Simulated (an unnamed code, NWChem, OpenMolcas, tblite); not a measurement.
# A small benchmark: dipole moment

8 molecules of light elements (H to F); the dipole moment in D, computed less measured. Shapes, held fixed at every level: PBE0-D4/def2-TZVP. No vibrational averaging. Dipoles are compared by magnitude; molecules under 1 D, whose direction can flip, are left out. Programs: unnamed code, NWChem 7.3.0, OpenMolcas 26.06, tblite 0.8.0. A level may come from different programs for different species; with the same settings they agree closely. Measured values: NIST CCCBDB.

Levels: A = GFN1-xTB; B = PBE-D4/def2-TZVPP; C = r2SCAN-D4/def2-TZVPP; D = B3LYP/6-31G* (spherical functions); E = B3LYP-D4/def2-TZVPP.

```tsv
molecule	measured	A	B	C	D	E
NH3 (ammonia)	1.47	+0.67	+0.10	+0.12	+0.37	+0.13
CHF3 (trifluoromethane)	1.65	+0.43	-0.22	-0.15	-0.26	-0.08
C2H3F (SMILES C=CF)	1.43	+0.30	-0.23	-0.17	-0.23	-0.09
C2H3N (isocyanomethane)	3.85	-0.18	+0.12	+0.12	-0.21	+0.03
C2H3F3 (SMILES CC(F)(F)F)	2.32	+0.46	-0.18	-0.09	-0.31	-0.03
C2H4F2 (1,1-difluoroethane)	2.27	+0.47	-0.22	-0.13	-0.33	-0.07
C2H5F (SMILES CCF)	1.96	+0.38	-0.21	-0.13	-0.26	-0.09
C3H6O (SMILES CC1CO1)	2.01	+0.87	-0.25	-0.16	-0.08	-0.09
```

(1) Sum up the errors.

Answers

(1) 
| level | kind | mean error | mean absolute error | worst case |
| --- | --- | --- | --- | --- |
| GFN1-xTB | semi-empirical | +0.425 | 0.470 | C3H6O |
| PBE-D4/def2-TZVPP | GGA | -0.136 | 0.191 | C3H6O |
| r2SCAN-D4/def2-TZVPP | meta-GGA | -0.074 | 0.134 | C2H3F |
| B3LYP/6-31G* (spherical functions) | global hybrid | -0.164 | 0.256 | NH3 |
| B3LYP-D4/def2-TZVPP | global hybrid | -0.036 | 0.076 | NH3 |

On this set B3LYP-D4/def2-TZVPP has the smallest mean absolute error and GFN1-xTB the largest. GFN1-xTB is too high in 7 of 8; PBE-D4/def2-TZVPP is too low in 6 of 8; r2SCAN-D4/def2-TZVPP is too low in 6 of 8; B3LYP/6-31G* (spherical functions) is too low in 7 of 8; B3LYP-D4/def2-TZVPP is too low in 6 of 8. The levels differ in basis as well as in method. The set is small.

The two B3LYP columns isolate the basis set, because a D4 correction leaves the density, and so the dipole, unchanged at fixed geometry. The larger basis cuts the ammonia error from +0.37 to +0.13 and raises the dipole of every fluorinated molecule, while the epoxide barely moves. A dipole depends on the outer density, above all lone pairs and polar bonds, which a small basis describes too rigidly.

Among the three functionals in def2-TZVPP, the dipoles of the fluorinated molecules and the epoxide rise steadily from PBE through r2SCAN to B3LYP, probably because the semilocal functionals, PBE most of all, leave too little charge on fluorine and oxygen. Ammonia rises slightly in the same order, while isocyanomethane breaks the pattern, with its lowest value at B3LYP; both are overestimated by all three. GFN1-xTB instead exaggerates the polarity of every molecule except isocyanomethane, whose dipole reflects a formally charge-separated N–C unit rather than simple electronegativity differences. B3LYP's small mean error in the larger basis therefore partly reflects cancellation between molecules, and doesn't establish comparable accuracy for other charge-separated bonds.

Cost: timed runs behind this, on various AMD EPYC, Arm Neoverse and Intel Xeon processors (where recorded). For example: PBE-D4/def2-TZVPP single point in the unnamed code (8 runs, 4 to 10 atoms), 0.6 to 4.4 s each on 2 to 4 threads; r2SCAN-D4/def2-TZVPP single point in the unnamed code (8 runs, 4 to 10 atoms), 0.85 to 8.5 s each on 2 to 4 threads; PBE0-D4/def2-TZVP vibrational analysis in the unnamed code (8 runs, 4 to 10 atoms), 7.5 s to 3.2 min each on 2 to 4 threads. Each time covers all that its run computed. Some hosts were shared, and the unnamed code was a development build.
